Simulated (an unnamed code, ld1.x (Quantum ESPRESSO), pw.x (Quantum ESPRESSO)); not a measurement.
From atom to crystal: ultrasoft potential for erbium

ld1.x (Quantum ESPRESSO) 7.5 input, shortened:

```
&input
   title='Er', zed=68., rel=1, dft='PW', iswitch=3,
   config='[Xe] 4f12 5d0 6s2 6p0'
 /
 &inputp
   pseudotype=3, tm=.true., lloc=-1, rcloc=2.85,
   nlcc=.false.,
   which_augfun='PSQ', rmatch_augfun_nc=.true.
 /
8
5S  1  0   2.00   0.00  1.60  2.00  0.0
6S  2  0   2.00   0.00  1.60  2.00  0.0
5P  2  1   6.00   0.00  2.15  2.40  0.0
6P  3  1   0.00   0.00  2.15  2.40  0.0
5D  3  2   0.00   0.00  2.45  3.10  0.0
5D  3  2   0.00   1.30  2.45  3.10  0.0
4F  4  3  12.00   0.00  1.15  1.50  0.0
4F  4  3   0.00   5.05  1.15  1.50  0.0
 &test
   configts(1)='4f12 5s2 5p6 5d0 6s2 6p0'
 /
```

Atomic tests: cutoffs needed: 80 Ry and 140 Ry (the cutoffs (Ry, on a coarse ladder) from which the occupation-weighted sum of valence levels, in a spherical-Bessel basis at the reference potential, stays within 10 and 1 mRy of its value at 400 Ry); ghost test: no extra level below or beside the all-electron valence levels (s, p, d, f tested) (spherical-Bessel basis up to 400 Ry, 20 bohr box); configuration tests: test run stopped at test 3 of 9 (negative rho).

Crystal test: diamond Er in pw.x 7.5, no spin, 8³ k-points, Fermi–Dirac smearing 0.01 Ry, cutoffs 170/900 Ry. The reference is all-electron LAPW (unnamed code) with the same functional, mesh and smearing; V0 and B0 come from Birch–Murnaghan fits to the pressures at five volumes. Errors are pseudo minus all-electron; Δ is the rms difference of the E(V) curves that follow from these fits, minima aligned, over ±6 % about the mean V0. Mesh and smearing are coarse, so the numbers serve the comparison and aren't converged zero-temperature values; the lattice is a test structure that the element need not adopt. Spin polarisation and strong correlation are left out, which matters for this element.

All-electron: a0 = 5.724 Å (V0 = 23.44 Å³/atom), B0 = 37.7 GPa.

**Question.** How far does the potential miss the all-electron equation of state?

**Answer.** mean pressure error (GPa): +6.57. The pressure does not cross zero within the volumes sampled, so no fit is given. The largest radius (3.10 bohr) exceeds half the bond length (2.34 bohr), so the spheres overlap, which is one possible source of error among others. This is a poor potential for the solid. Atomic configuration tests: test run stopped at test 3 of 9 (negative rho).

```tsv
V (Å³/atom)	P all-electron (GPa)	P pseudo (GPa)
22.230	2.45	10.24
22.815	1.13	8.20
23.400	0.06	6.58
23.985	-0.79	5.19
24.570	-1.48	4.02
```

**Question.** At the middle volume, how do free energy and pressure move when the wave cutoff is lowered (ecutrho held at 900 Ry)?

**Answer.**

```tsv
cutoff (Ry)	shift of F (meV/atom)	shift of P (GPa)
76	+137.3	-2.42
102	+15.5	-0.16
136	+3.3	-0.23
```

The run at the middle volume (29 k-points, 21 iterations) took about 4 min on one core of a shared host (AMD EPYC 9R45 96-Core Processor, 96 threads, 376 GiB, load 19).
